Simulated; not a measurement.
## La2Te3 polymorphs, one row open

These are results of DFT PBE, scalar-relativistic, plane waves, PAW, not measurements. All cells share a 420 eV cutoff and Γ-centred k meshes spaced about 0.3 Å⁻¹ or finer (0.25 for metals, 2π included). No spin polarisation.

All energies are static (0 K, no zero-point motion). Rows are sorted by volume; energies count from the lowest form computed. Coordination counts Te atoms around La (those within 1.25 times the shortest such distance or 1.15 times the sum of covalent radii; a plus sign parts nearer from farther groups).

```csv
row,form,source,atoms,coordination,V (Å³/atom),gap on mesh (eV),ΔE (meV/atom)
1,Immm,invented,5,La 2+6,34.4,0,150
2,P-4m2,invented,5,La 7,36.2,0.17,0
3,Immm,invented,5,La 6,42.6,1.23,30
4,"tetradymite type, R-3m",invented,5,La 3+3,42.6,1.45,?
5,P6/mmm,invented,5,La 6,51.5,0,107
```

The cell of row 4:

Space group R-3m:H (No. 166). a = 4.695 Å, b = 4.695 Å, c = 33.481 Å, α = 90.00°, β = 90.00°, γ = 120.00°
| atom | site | symmetry | x | y | z |
| --- | --- | --- | --- | --- | --- |
| La | 6c | 3m | 0.6667 | 0.3333 | 0.7281 |
| Te | 3a | -3m | 0.0000 | 0.0000 | 0.0000 |
| Te | 6c | 3m | 0.3333 | 0.6667 | 0.8923 |

**Question.** How far above the lowest form does the open row lie?

**Answer.** 81 meV/atom, which puts it above row 3 and below row 5. Counting Te atoms around La, row 4 has La 3+3 and the lowest form (row 2) has La 7.

An observed structure of this formula, if there is one, may be missing.

No dispersion correction is applied, so the spacing and binding between layers, chains or molecules are poorly described (R-3m), and this can change margins and order among such cells. Spin–orbit coupling, which can matter for Te, is left out. Kohn–Sham gaps at this level usually fall short of measured ones. The missing spin–orbit coupling can work the other way here. The zero gap of P6/mmm may come from the functional, which often closes small gaps, or the cell may be a true semimetal. Cells relaxed within their symmetry can be saddle points. Some candidate types were left out of the draw beforehand, so a known form may be missing.

Wall time of the runs, where recorded: PBE cell relaxation (10 runs, 5 atoms), 16 s to 2.5 min each on one thread; PBE phonon run, 5.6 min on 3 threads. They ran on Intel Xeon 6975P-C (Granite Rapids). Launch command of the longest: `dft run input.yaml --threads 3 --pin off --max-ram 7680MiB --backend cpu --events-out ev --progress --plain --runs-dir out`. Each time covers all that its run computed. The hosts were shared with other jobs. The program was a development build.
